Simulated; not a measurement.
# B started on a Si site next to a N vacancy in β-Si3N4, 41 atoms, charge −1 (first site at 0.232, 0.406, 0.417 in fractions of the cell)

All numbers come from an electronic-structure code (PAW, plane waves, no spin–orbit coupling) at the single k point (¼, ¼, ¼) without its symmetry partners. The atoms were relaxed with PBEsol in a fixed cell; other functionals are single points on those atoms unless said otherwise. The valence top and gap of the host come from its small cell on a dense mesh, with the band extrema sought between the mesh points, lined up by the mean potential, PBEsol gap 4.19 eV, HSE06 gap 5.76 eV. The charge correction uses an assumed dielectric constant of 8.

Cell: a = 7.625 Å, b = 7.625 Å, c = 8.731 Å, α = 90.00°, β = 90.00°, γ = 120.00°.

Nearest atoms after relaxation, from the placed atom (for vacancies from the middle of the vacant sites): N at 1.48 Å, N at 1.51 Å, N at 1.51 Å, Si at 2.81 Å, Si at 2.81 Å, Si at 2.86 Å, Si at 2.86 Å, Si at 2.90 Å.

Chemical potentials μ are those of reference phases of the elements at zero temperature by the same functional (the usual solids, diamond for C, grey Sn, and the molecules H2, N2, O2, F2, Cl2, Br2 and S8).

```csv
functional,E(defect) − E(host) − Σ nμ + q·E_VBM (eV),monopole (eV),alignment (eV),formation energy at E_F = VBM (eV),moment (μB),"wall time, shared host"
PBEsol,7.14,0.33,0.18,7.65,1.0,55 s on NVIDIA H100 (relaxation)
HSE06,8.35,0.33,0.20,8.88,1.0,38 s on NVIDIA H100
```

HSE06 one-electron levels near the gap (the ten most localised at most), from the host's valence top, not corrected for the charge's images:

```csv
level (eV),spin,filling,atoms sharing it,element of the atom with most weight
-0.17,up,1.00,9.2,Si
0.29,down,1.00,7.3,Si
3.63,up,1.00,6.0,Si
5.36,down,0.00,9.7,Si
5.45,up,0.00,10.9,B
5.49,down,0.00,11.6,B
5.84,up,0.00,21.3,spread
5.96,up,0.00,26.2,spread
5.97,down,0.00,27.6,spread
```

All elements are taken at their own reference at once; growth conditions shift these energies, within the limits that competing phases set.

One k point and a cell of this size can leave errors of several tenths of an eV in such numbers.

The short B–N distances of 1.48 to 1.51 Å, with the next listed atom a Si at 2.81 Å, suggest that boron has drawn back from the vacancy into trigonal, sp²-like bonding. Its three valence electrons then serve the B–N bonds and leave an empty p orbital, in keeping with the unoccupied B-weighted levels in the upper gap. The extra electron instead appears to reside mainly on the silicon dangling bonds facing the vacancy. Two of their electrons probably form a Si–Si bonding pair low in the energy range, while the third occupies the spin-up level at 3.63 eV, somewhat above midgap, and accounts for the moment of 1.0 μB. The centre is thus better described as an electron trapped at a boron-modified nitrogen vacancy than as a simple boron acceptor with a valence-band hole. The higher HSE06 formation energy probably reflects in part a lower valence top, from which the added electron is taken. Whether boron binds to the vacancy remains open without the energies of the separated defects.
